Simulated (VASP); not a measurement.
**From VASP inputs to the unnamed code: MgTe (strained rocksalt)**

INCAR

```
LCHARG = .FALSE.
ISIF = 2
ISMEAR = -1
NELM = 120
PREC = Accurate
ENCUT = 520
NBANDS = 11
GGA = PE
IBRION = -1
EDIFF = 1E-7
LREAL = .FALSE.
SIGMA = 0.02
LASPH = .TRUE.
NSW = 0
LWAVE = .FALSE.
```

KPOINTS

```
KPOINTS created by Atomic Simulation Environment
0
Gamma
8 8 8
0 0 0
```

KPOINTS_OPT

```
special points
8
Reciprocal
0.0000000000 0.0000000000 0.0000000000 1
0.5000000000 0.0000000000 0.5000000000 1
0.6250000000 0.2500000000 0.6250000000 1
0.3750000000 0.3750000000 0.7500000000 1
0.5000000000 0.5000000000 0.5000000000 1
0.5000000000 0.2500000000 0.7500000000 1
0.0000000000 -0.0546880000 0.0546880000 1
0.0000000000 0.5000000000 0.5000000000 1
```

POSCAR

```
Mg Te
 1.0000000000000000
     0.0000000000000000    2.9754042787000001    2.9754042787000001
     2.9456502359000001    0.0000000000000000    2.9754042787000001
     2.9456502359000001    2.9754042787000001    0.0000000000000000
 Mg  Te
   1   1
Cartesian
  0.0000000000000000  0.0000000000000000  0.0000000000000000
  2.9456502359000001  2.9754042787000001  2.9754042787000001
```

VASP ran with the recommended PBE PAW datasets (8 valence electrons in the cell).

Task: Write an unnamed-code input for this cell and level of theory.

Result: 

```yaml
crystal:
  lattice:
    - [0.0, 2.9754042787, 2.9754042787]
    - [2.9456502359, 0.0, 2.9754042787]
    - [2.9456502359, 2.9754042787, 0.0]
  atoms:
    - { symbol: Mg, position: [0.0, 0.0, 0.0] }
    - { symbol: Te, position: [0.5, 0.5, 0.5] }
kpoints:
  mp_grid: { grid: [8, 8, 8] }
  band_path:
    path:
      - [0.0, 0.0, 0.0]
      - [0.5, 0.0, 0.5]
      - [0.625, 0.25, 0.625]
      - [0.375, 0.375, 0.75]
      - [0.5, 0.5, 0.5]
      - [0.5, 0.25, 0.75]
      - [0.0, -0.054688, 0.054688]
      - [0.0, 0.5, 0.5]
    npoints: 1
hamiltonian:
  xc: pbe
scf:
  occupations: { method: fermi_dirac, width: 0.02 }
  n_extra_bands: 4
output:
  forces: true
  stress: true
  eigenvalues: true
```

Other inputs would serve too.

```csv
,VASP,unnamed code
gap between bands v and c,0.38 eV,0.40 eV
least direct gap,2.21 eV,2.23 eV
pressure,1.0 GPa,1.1 GPa
```

Datasets and cutoffs are each program's own. VASP's cell holds 8 valence electrons and the unnamed code's 26. The unnamed code's stress includes a Pulay correction; VASP's doesn't.

Time and hardware: the PBE single point behind this (2 atoms in its input) needed 33 s of wall time on one MPI rank of Intel Xeon Platinum 8488C. Launch command: `mpirun -np 1 vasp_std`. The host was shared with other jobs, which can slow a run.
